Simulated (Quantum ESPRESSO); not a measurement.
# GaN (F-43m): zone-centre phonons, part 4 of 5

Aim: the zone-centre modes of GaN (F-43m).

Quantum ESPRESSO 7.5; DFT PBE, scalar-relativistic, plane waves, PseudoDojo norm-conserving pseudopotentials.

So far. Step 6 (Modes with the sum rule): The rule moves no optical mode by more than 0.1 cm⁻¹. Step 8 (The LO-TO splitting (1 0 0)): The field moves one mode, from 518 to 692 cm⁻¹; the others stay.

**10. Linear response at Γ, volume × 0.94**

It starts from a fresh copy of the ground state of step 9.

Contents of ph.in:

```
phonons
&INPUTPH
  prefix = 'x'
  outdir = './tmp'
  fildyn = 's.dyn'
  tr2_ph = 1.0d-18
  epsil  = .true.
/
0.000000000000 0.000000000000 0.000000000000
```

On the command line:

```bash
$ OMP_NUM_THREADS=1 mpirun -n 4 ph.x -nk 4 -in ph.in > ph.out
```

The log of the run:

```text
[banners, grids, parts of the stress and lines that vanish by symmetry left out]
[banner, memory and clock lines left out]
Program PHONON v.7.5

     ./tmp/x.save/

     IMPORTANT: XC functional enforced from input :
     Exchange-correlation= PBE
                           (   1   4   3   4   0   0   0)
     Any further DFT definition will be discarded
     Please, verify this is what you really want

     G-vector sticks info

     Reading collected, re-writing distributed wavefunctions in ./tmp/

     Number and degeneracy of irreps per q-point
       N         xq(1)         xq(2)         xq(3)   N irreps
       1   0.000000000   0.000000000   0.000000000       2
        3   3

     Calculation of q =    0.0000000   0.0000000   0.0000000

     phonons

     bravais-lattice index     =            2
     lattice parameter (alat)  =       8.4216  a.u.
     unit-cell volume          =     149.3246 (a.u.)^3
     number of atoms/cell      =            2
     number of atomic types    =            2
     kinetic-energy cut-off    =      92.0000  Ry
     charge density cut-off    =     368.0000  Ry
     convergence threshold     =      1.0E-18
     beta                      =       0.7000
     number of iterations used =            4
     Exchange-correlation= PBE
                           (   1   4   3   4   0   0   0)

     celldm(1)=    8.42165  celldm(2)=    0.00000  celldm(3)=    0.00000
     celldm(4)=    0.00000  celldm(5)=    0.00000  celldm(6)=    0.00000

     crystal axes: (cart. coord. in units of alat)
               a(1) = ( -0.5000  0.0000  0.5000 )
               a(2) = (  0.0000  0.5000  0.5000 )
               a(3) = ( -0.5000  0.5000  0.0000 )

     reciprocal axes: (cart. coord. in units 2 pi/alat)
               b(1) = ( -1.0000 -1.0000  1.0000 )
               b(2) = (  1.0000  1.0000  1.0000 )
               b(3) = ( -1.0000  1.0000 -1.0000 )

     Atoms inside the unit cell:

     Cartesian axes

     site n.  atom      mass           positions (alat units)
        1  Ga     69.7230   tau(    1) = (    0.00000    0.00000    0.00000  )
        2  N      14.0070   tau(    2) = (   -0.75000    0.75000    0.75000  )

     Computing dynamical matrix for
                    q = (   0.0000000   0.0000000   0.0000000 )

     25 Sym.Ops. (with q -> -q+G )

     G cutoff =  661.1230  (  17933 G-vectors)     FFT grid: ( 40, 40, 40)
     number of k points=    72
                       cart. coord. in units 2pi/alat
        k(    1) = (   0.0000000   0.0000000   0.0000000), wk =   0.0011574
        k(    2) = (  -0.0833333   0.0833333  -0.0833333), wk =   0.0092593
        k(    3) = (  -0.1666667   0.1666667  -0.1666667), wk =   0.0092593
        [... further k-points left out ...]

     PseudoPot. # 1 for Ga read from file:
     ./pseudo/Ga.upf
     Pseudo is Norm-conserving + core correction, Zval = 13.0
     Using radial grid of 1902 points,  6 beta functions with:
                l(1) =   0
                l(2) =   0
                l(3) =   1
                l(4) =   1
                l(5) =   2
                l(6) =   2

     PseudoPot. # 2 for N  read from file:
     ./pseudo/N.upf
     Pseudo is Norm-conserving + core correction, Zval =  5.0
     Using radial grid of 1058 points,  4 beta functions with:
                l(1) =   0
                l(2) =   0
                l(3) =   1
                l(4) =   1

     Mode symmetry, T_d (-43m)  point group:

     Electric field:
     Dielectric constant
     Born effective charges as d Force / d E

     Atomic displacements:
     There are    2 irreducible representations

     Representation     1      3 modes -  To be done

     Representation     2      3 modes -  To be done

     Alpha used in Ewald sum =   2.8000

     Electric Fields Calculation

      iter #   1   av.it.:   8.0
      thresh= 1.000E-02 alpha_mix =  0.700 |ddv_scf|^2 =  1.731E-08

      iter #   2   av.it.:  16.6
      thresh= 1.316E-05 alpha_mix =  0.700 |ddv_scf|^2 =  1.532E-09

      iter #   3   av.it.:  16.4
      thresh= 3.914E-06 alpha_mix =  0.700 |ddv_scf|^2 =  1.442E-10

      iter #   4   av.it.:  16.2
      thresh= 1.201E-06 alpha_mix =  0.700 |ddv_scf|^2 =  4.983E-12

      iter #   5   av.it.:  15.6
      thresh= 2.232E-07 alpha_mix =  0.700 |ddv_scf|^2 =  1.131E-13

      iter #   6   av.it.:  15.9
      thresh= 3.362E-08 alpha_mix =  0.700 |ddv_scf|^2 =  6.394E-16

      iter #   7   av.it.:  15.9
      thresh= 2.529E-09 alpha_mix =  0.700 |ddv_scf|^2 =  4.351E-17

      iter #   8   av.it.:  15.7
      thresh= 6.596E-10 alpha_mix =  0.700 |ddv_scf|^2 =  5.206E-19

     End of electric fields calculation

          Dielectric constant in cartesian axis

          (       5.771680540      -0.000000000      -0.000000000 )
          (      -0.000000000       5.771680540       0.000000000 )
          (      -0.000000000       0.000000000       5.771680540 )

          Effective charges (d Force / dE) in cartesian axis without acoustic sum rule applied (asr)

           atom    1  Ga    Mean Z*:        2.66620
      Ex  (        2.66620        0.00000        0.00000 )
      Ey  (       -0.00000        2.66620        0.00000 )
      Ez  (        0.00000        0.00000        2.66620 )
           atom    2  N     Mean Z*:       -2.66680
      Ex  (       -2.66680        0.00000       -0.00000 )
      Ey  (       -0.00000       -2.66680       -0.00000 )
      Ez  (       -0.00000        0.00000       -2.66680 )

          Effective charges Sum: Mean:       -0.00060
             -0.00060       -0.00000       -0.00000
              0.00000       -0.00060        0.00000
             -0.00000       -0.00000       -0.00060

          Effective charges (d Force / dE) in cartesian axis with asr applied:
           atom    1  Ga    Mean Z*:        2.66650
      E*x (        2.66650        0.00000        0.00000 )
      E*y (        0.00000        2.66650        0.00000 )
      E*z (        0.00000        0.00000        2.66650 )
           atom    2  N     Mean Z*:       -2.66650
      E*x (       -2.66650       -0.00000       -0.00000 )
      E*y (       -0.00000       -2.66650       -0.00000 )
      E*z (       -0.00000       -0.00000       -2.66650 )

     Representation #   1 modes #   1   2   3

     Self-consistent Calculation

      iter #   1   av.it.:   8.8
      thresh= 1.000E-02 alpha_mix =  0.700 |ddv_scf|^2 =  3.789E-07

      iter #   2   av.it.:  15.9
      thresh= 6.155E-05 alpha_mix =  0.700 |ddv_scf|^2 =  7.023E-09

      iter #   3   av.it.:  16.6
      thresh= 8.381E-06 alpha_mix =  0.700 |ddv_scf|^2 =  2.331E-10

      iter #   4   av.it.:  16.5
      thresh= 1.527E-06 alpha_mix =  0.700 |ddv_scf|^2 =  1.498E-11

      iter #   5   av.it.:  16.3
      thresh= 3.871E-07 alpha_mix =  0.700 |ddv_scf|^2 =  1.097E-13

      iter #   6   av.it.:  16.0
      thresh= 3.312E-08 alpha_mix =  0.700 |ddv_scf|^2 =  7.030E-16

[...]
End of self-consistent calculation

     Convergence has been achieved

     Representation #   2 modes #   4   5   6

     Self-consistent Calculation

[...]
iter #   3   av.it.:  16.7
      thresh= 7.796E-05 alpha_mix =  0.700 |ddv_scf|^2 =  2.965E-09

      iter #   4   av.it.:  16.7
      thresh= 5.445E-06 alpha_mix =  0.700 |ddv_scf|^2 =  2.323E-11

      iter #   5   av.it.:  15.9
      thresh= 4.819E-07 alpha_mix =  0.700 |ddv_scf|^2 =  1.203E-13

      iter #   6   av.it.:  15.8
      thresh= 3.469E-08 alpha_mix =  0.700 |ddv_scf|^2 =  4.215E-15

      iter #   7   av.it.:  16.1
      thresh= 6.492E-09 alpha_mix =  0.700 |ddv_scf|^2 =  7.935E-17

      iter #   8   av.it.:  15.1
      thresh= 8.908E-10 alpha_mix =  0.700 |ddv_scf|^2 =  4.830E-18

      iter #   9   av.it.:  15.9
      thresh= 2.198E-10 alpha_mix =  0.700 |ddv_scf|^2 =  3.910E-20

     End of self-consistent calculation

     Convergence has been achieved

     Number of q in the star =    1
     List of q in the star:
          1   0.000000000   0.000000000   0.000000000

          Dielectric constant in cartesian axis

          (       5.771680540      -0.000000000      -0.000000000 )
          (      -0.000000000       5.771680540       0.000000000 )
          (      -0.000000000       0.000000000       5.771680540 )

          Effective charges (d Force / dE) in cartesian axis without acoustic sum rule applied (asr)

           atom    1  Ga    Mean Z*:        2.66620
      Ex  (        2.66620        0.00000        0.00000 )
      Ey  (       -0.00000        2.66620        0.00000 )
      Ez  (        0.00000        0.00000        2.66620 )
           atom    2  N     Mean Z*:       -2.66680
      Ex  (       -2.66680        0.00000       -0.00000 )
      Ey  (       -0.00000       -2.66680       -0.00000 )
      Ez  (       -0.00000        0.00000       -2.66680 )

          Effective charges Sum: Mean:       -0.00060
             -0.00060       -0.00000       -0.00000
              0.00000       -0.00060        0.00000
             -0.00000       -0.00000       -0.00060

          Effective charges (d Force / dE) in cartesian axis with asr applied:
           atom    1  Ga    Mean Z*:        2.66650
      E*x (        2.66650        0.00000        0.00000 )
      E*y (        0.00000        2.66650        0.00000 )
      E*z (        0.00000        0.00000        2.66650 )
           atom    2  N     Mean Z*:       -2.66650
      E*x (       -2.66650       -0.00000       -0.00000 )
      E*y (       -0.00000       -2.66650       -0.00000 )
      E*z (       -0.00000       -0.00000       -2.66650 )

     Diagonalizing the dynamical matrix

     q = (    0.000000000   0.000000000   0.000000000 )

 **************************************************************************
     freq (    1) =       0.030206 [THz] =       1.007571 [cm-1]
     freq (    2) =       0.030206 [THz] =       1.007571 [cm-1]
     freq (    3) =       0.030206 [THz] =       1.007571 [cm-1]
     freq (    4) =      17.008151 [THz] =     567.330854 [cm-1]
     freq (    5) =      17.008151 [THz] =     567.330854 [cm-1]
     freq (    6) =      17.008151 [THz] =     567.330854 [cm-1]
 **************************************************************************

     Mode symmetry, T_d (-43m)  point group:

     freq (   1-   3) =          1.0  [cm-1]   --> T_2  G_15 P_4   I+R
     freq (   4-   6) =        567.3  [cm-1]   --> T_2  G_15 P_4   I+R
```

Wall time 3.4 min (4 MPI ranks of Arm Neoverse V2, shared host).

This step gave:

```yaml
miss_of_the_charge_sum_rule: 6.00e-4 e
largest_acoustic_frequency_at_the_zone_centre_before_the_sum_rule: 1.01 cm⁻¹
highest_optical_zone_centre_mode_no_lo_to_term: 567.3 cm⁻¹
lowest_optical_zone_centre_mode: 567.3 cm⁻¹
mean_high_frequency_dielectric_constant: 5.772
largest_born_charge_in_size_third_of_the_trace: 2.667 e
```

Born charge (rows field, columns displacement), before the sum rule (e), principal values of the symmetric part by kind of site:

| atom | atoms with these values | low | middle | high | mean |
| --- | --- | --- | --- | --- | --- |
| Ga1 | 1 | 2.67 | 2.67 | 2.67 | 2.67 |
| N2 | 1 | -2.67 | -2.67 | -2.67 | -2.67 |

In full for N2:

```
-2.67  0.00  0.00
 0.00 -2.67  0.00
 0.00  0.00 -2.67
```

High-frequency dielectric tensor:

```
5.77 0.00 0.00
0.00 5.77 0.00
0.00 0.00 5.77
```

The highest optical mode without the LO-TO term lies at 567.3 cm⁻¹.

**11. Self-consistent run for the response, volume × 0.97**

Contents of scf.in:

```
&CONTROL
  calculation = 'scf'
  prefix      = 'x'
  outdir      = './tmp'
  pseudo_dir  = './pseudo'
  tprnfor     = .true.
  tstress     = .true.
/
&SYSTEM
  ibrav       = 2
  celldm(1)   = 8.51030336
  nat         = 2
  ntyp        = 2
  ecutwfc     = 92.0
  occupations = 'fixed'
  nbnd        = 11
/
&ELECTRONS
  conv_thr         = 1.0d-12
  mixing_beta      = 0.7
  electron_maxstep = 100
/
ATOMIC_SPECIES
 Ga     69.7230  Ga.upf
 N      14.0070  N.upf
ATOMIC_POSITIONS crystal
 Ga     0.000000000   0.000000000   0.000000000
 N      0.750000000   0.750000000   0.750000000
K_POINTS automatic
 12 12 12 0 0 0
```

On the command line:

```bash
$ OMP_NUM_THREADS=1 mpirun -n 4 pw.x -nk 4 -in scf.in > scf.out
```

The log of the run:

```text
[banners, grids, parts of the stress and lines that vanish by symmetry left out]
[banner, memory and clock lines left out]
Program PWSCF v.7.5

[...]
kinetic-energy cutoff     =      92.0000  Ry
     charge density cutoff     =     368.0000  Ry
     scf convergence threshold =      1.0E-12
[...]
Exchange-correlation= PBE
                           (   1   4   3   4   0   0   0)
[...]
24 Sym. Ops. (no inversion) found
[...]
number of k points=    72
[...]
End of self-consistent calculation
[...]
highest occupied, lowest unoccupied level (ev):    10.6278   12.4019
!    total energy              =    -173.75970172 Ry
[...]
convergence has been achieved in  16 iterations
[...]
atom    1 type  1   force =     0.00000000    0.00000000    0.00000000
     atom    2 type  2   force =     0.00000000    0.00000000    0.00000000
     Total force =     0.000000     Total SCF correction =     0.000000
[...]
total   stress  (Ry/bohr**3)                   (kbar)     P=       56.55
[...]
XML data file, charge density, pseudopotentials, collected wavefunctions
```

It took 11 s on 4 MPI ranks.

Read from the output:

```yaml
volume_per_atom: 11.42 Å³
pressure: 5.655 GPa
gap_on_the_k_mesh: 1.774 eV
```

**12. Zone-centre response, volume × 0.97**

It starts from a fresh copy of the ground state of step 11.

ph.in is that of step 10.

On the command line:

```bash
$ OMP_NUM_THREADS=1 mpirun -n 4 ph.x -nk 4 -in ph.in > ph.out
```

The log of the run:

```text
[banners, grids, parts of the stress and lines that vanish by symmetry left out]
[banner, memory and clock lines left out]
Program PHONON v.7.5

[...]
Exchange-correlation= PBE
                           (   1   4   3   4   0   0   0)
[...]
kinetic-energy cut-off    =      92.0000  Ry
     charge density cut-off    =     368.0000  Ry
     convergence threshold     =      1.0E-18
[...]
Exchange-correlation= PBE
                           (   1   4   3   4   0   0   0)
[...]
q = (   0.0000000   0.0000000   0.0000000 )
     25 Sym.Ops. (with q -> -q+G )
     G cutoff =  675.1156  (  18421 G-vectors)     FFT grid: ( 40, 40, 40)
     number of k points=    72
[...]
Mode symmetry, T_d (-43m)  point group:
[...]
Dielectric constant
[...]
End of electric fields calculation
          Dielectric constant in cartesian axis
          (       5.959618842      -0.000000000      -0.000000000 )
[...]
Ey  (       -0.00000        2.68197       -0.00000 )
      Ez  (        0.00000       -0.00000        2.68197 )
           atom    2  N     Mean Z*:       -2.68291
      Ex  (       -2.68291        0.00000        0.00000 )
      Ey  (       -0.00000       -2.68291        0.00000 )
      Ez  (        0.00000        0.00000       -2.68291 )
          Effective charges Sum: Mean:       -0.00094
[...]
Effective charges (d Force / dE) in cartesian axis with asr applied:
           atom    1  Ga    Mean Z*:        2.68244
[...]
atom    2  N     Mean Z*:       -2.68244
[...]
q = (    0.000000000   0.000000000   0.000000000 )
[...]
freq (    1) =      -0.045990 [THz] =      -1.534072 [cm-1]
     freq (    2) =      -0.045990 [THz] =      -1.534072 [cm-1]
     freq (    3) =      -0.045990 [THz] =      -1.534072 [cm-1]
     freq (    4) =      16.240729 [THz] =     541.732422 [cm-1]
     freq (    5) =      16.240729 [THz] =     541.732422 [cm-1]
     freq (    6) =      16.240729 [THz] =     541.732422 [cm-1]
[...]
Mode symmetry, T_d (-43m)  point group:
     freq (   1-   3) =         -1.5  [cm-1]   --> T_2  G_15 P_4   I+R
     freq (   4-   6) =        541.7  [cm-1]   --> T_2  G_15 P_4   I+R
```

The job ended after 3.4 min (4 MPI ranks).

Numbers from this step:

| Quantity | Value |
| --- | --- |
| miss of the charge sum rule | 9.40e-4 e |
| largest acoustic frequency at the zone centre before the sum rule | -1.53 cm⁻¹ |
| highest optical zone-centre mode (no LO-TO term) | 541.7 cm⁻¹ |
| lowest optical zone-centre mode | 541.7 cm⁻¹ |
| mean high-frequency dielectric constant | 5.960 |
| largest Born charge in size (third of the trace) | 2.683 e |

Born charge (rows field, columns displacement), before the sum rule (e), principal values of the symmetric part by kind of site:

| atom | atoms with these values | low | middle | high | mean |
| --- | --- | --- | --- | --- | --- |
| Ga1 | 1 | 2.68 | 2.68 | 2.68 | 2.68 |
| N2 | 1 | -2.68 | -2.68 | -2.68 | -2.68 |

In full for N2:

```
-2.68  0.00  0.00
 0.00 -2.68  0.00
 0.00  0.00 -2.68
```

The highest optical mode without the LO-TO term lies at 541.7 cm⁻¹, -25.6 from the run before.

**13. Ground state, volume × 1.03**

scf.in: that of step 11 with these lines changed.

```diff
@@ -10,3 +10,3 @@
   ibrav       = 2
-  celldm(1)   = 8.51030336
+  celldm(1)   = 8.68227501
   nat         = 2
```

On the command line:

```bash
$ OMP_NUM_THREADS=1 mpirun -n 4 pw.x -nk 4 -in scf.in > scf.out
```

The log of the run:

```text
[banners, grids, parts of the stress and lines that vanish by symmetry left out]
[banner, memory and clock lines left out]
Program PWSCF v.7.5

[...]
kinetic-energy cutoff     =      92.0000  Ry
     charge density cutoff     =     368.0000  Ry
     scf convergence threshold =      1.0E-12
[...]
Exchange-correlation= PBE
                           (   1   4   3   4   0   0   0)
[...]
24 Sym. Ops. (no inversion) found
[...]
number of k points=    72
[...]
End of self-consistent calculation
[...]
highest occupied, lowest unoccupied level (ev):     9.6890   11.0722
!    total energy              =    -173.75982398 Ry
[...]
convergence has been achieved in  19 iterations
[...]
atom    1 type  1   force =    -0.00000000   -0.00000000    0.00000000
     atom    2 type  2   force =     0.00000000   -0.00000000    0.00000000
     Total force =     0.000000     Total SCF correction =     0.000000
[...]
total   stress  (Ry/bohr**3)                   (kbar)     P=      -47.34
[...]
XML data file, charge density, pseudopotentials, collected wavefunctions
```

Wall time 13 s (4 MPI ranks); 51 s of CPU time.

Read from the output:

- volume per atom: 12.12 Å³
- pressure: -4.734 GPa
- gap on the k-mesh: 1.383 eV

**14. Linear response at Γ, volume × 1.03**

It starts from a fresh copy of the ground state of step 13.

ph.in is that of step 12.

On the command line:

```bash
$ OMP_NUM_THREADS=1 mpirun -n 4 ph.x -nk 4 -in ph.in > ph.out
```

The log of the run:

```text
[banners, grids, parts of the stress and lines that vanish by symmetry left out]
[banner, memory and clock lines left out]
Program PHONON v.7.5

[...]
Exchange-correlation= PBE
                           (   1   4   3   4   0   0   0)
[...]
kinetic-energy cut-off    =      92.0000  Ry
     charge density cut-off    =     368.0000  Ry
     convergence threshold     =      1.0E-18
[...]
Exchange-correlation= PBE
                           (   1   4   3   4   0   0   0)
[...]
q = (   0.0000000   0.0000000   0.0000000 )
     25 Sym.Ops. (with q -> -q+G )
     G cutoff =  702.6761  (  19579 G-vectors)     FFT grid: ( 40, 40, 40)
     number of k points=    72
[...]
Mode symmetry, T_d (-43m)  point group:
[...]
Dielectric constant
[...]
End of electric fields calculation
          Dielectric constant in cartesian axis
          (       6.438073609       0.000000000       0.000000000 )
[...]
Ey  (       -0.00000        2.71263        0.00000 )
      Ez  (       -0.00000        0.00000        2.71263 )
           atom    2  N     Mean Z*:       -2.71477
      Ex  (       -2.71477       -0.00000        0.00000 )
      Ey  (       -0.00000       -2.71477       -0.00000 )
      Ez  (        0.00000       -0.00000       -2.71477 )
          Effective charges Sum: Mean:       -0.00214
[...]
Effective charges (d Force / dE) in cartesian axis with asr applied:
           atom    1  Ga    Mean Z*:        2.71370
[...]
atom    2  N     Mean Z*:       -2.71370
[...]
q = (    0.000000000   0.000000000   0.000000000 )
[...]
freq (    1) =       0.070016 [THz] =       2.335487 [cm-1]
     freq (    2) =       0.070016 [THz] =       2.335487 [cm-1]
     freq (    3) =       0.070016 [THz] =       2.335487 [cm-1]
     freq (    4) =      14.843219 [THz] =     495.116479 [cm-1]
     freq (    5) =      14.843219 [THz] =     495.116479 [cm-1]
     freq (    6) =      14.843219 [THz] =     495.116479 [cm-1]
[...]
Mode symmetry, T_d (-43m)  point group:
     freq (   1-   3) =          2.3  [cm-1]   --> T_2  G_15 P_4   I+R
     freq (   4-   6) =        495.1  [cm-1]   --> T_2  G_15 P_4   I+R
```

Elapsed: 3.5 min, on 4 MPI ranks; 14 min of CPU time.

Numbers from this step:

* miss of the charge sum rule: 0.002140 e
* largest acoustic frequency at the zone centre before the sum rule: 2.34 cm⁻¹
* highest optical zone-centre mode (no LO-TO term): 495.1 cm⁻¹
* lowest optical zone-centre mode: 495.1 cm⁻¹
* mean high-frequency dielectric constant: 6.438
* largest Born charge in size (third of the trace): 2.715 e

Born charge (rows field, columns displacement), before the sum rule (e), principal values of the symmetric part by kind of site:

| atom | atoms with these values | low | middle | high | mean |
| --- | --- | --- | --- | --- | --- |
| Ga1 | 1 | 2.71 | 2.71 | 2.71 | 2.71 |
| N2 | 1 | -2.71 | -2.71 | -2.71 | -2.71 |

In full for Ga1:

```
2.71 0.00 0.00
0.00 2.71 0.00
0.00 0.00 2.71
```

The highest optical mode without the LO-TO term lies at 495.1 cm⁻¹, -46.6 from the run before.

(Part 4 of 5 ends here.)

[Host names and launcher messages were left out of these logs when they were recorded.]

[Logs are printed without paths, hosts, clocks, repeated set-up lines and the standing remarks that a program may print on its own settings, such as how far it seeks lower states.]

[Hosts, paths, dates, database ids (printed as entryN), source tags and the programs' standing remarks are cut or masked in the printed files.]
